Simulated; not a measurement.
# Relaxing lanthanum (A15)

These are results of an electronic-structure code, DFT, RPBE, plane waves (420 eV) with PAW, scalar-relativistic, not measurements. (PAW data from PBE, frozen cores regenerated.)

k-point mesh 4×4×4, Fermi-Dirac smearing 0.1 eV, no spin polarisation. Cell and atoms relax.

Starting structure:

```
CELL_PARAMETERS angstrom
6.68930 0.00000 0.00000
0.00000 6.68930 0.00000
0.00000 0.00000 6.68930
ATOMIC_POSITIONS crystal
La 0.00000 0.00000 0.00000
La 0.50000 0.50000 0.50000
La 0.25000 0.00000 0.50000
La 0.75000 0.00000 0.50000
La 0.50000 0.25000 0.00000
La 0.50000 0.75000 0.00000
La 0.00000 0.50000 0.25000
La 0.00000 0.50000 0.75000
```

Q: What cell does the relaxation end in?

A: Pm-3n with a = 6.775 Å; 38.87 Å³ per atom against 37.42 at the start (3.9 %).

Q: How much energy does the relaxation gain?

A: 4.2 meV per atom.

Path of the relaxation (the plane waves are chosen anew near the end, which can shift the energy a little):

```tsv
step	E − E(final) (meV/atom)	V (Å³/atom)	P (GPa)	max force (eV/Å)
0	4.17	37.416	0.93	0.000
1	0.35	38.467	0.25	0.000
2	0.03	38.873	0.01	0.000
3	0.00	38.873	0.01	0.000
```

Time and hardware: the RPBE relaxation behind this (8 atoms in its input) took 14 s of wall time on 4 threads of Arm Neoverse V1, with a peak memory of 0.9 GiB. The host was shared, so the time is rough. The program was a development build.
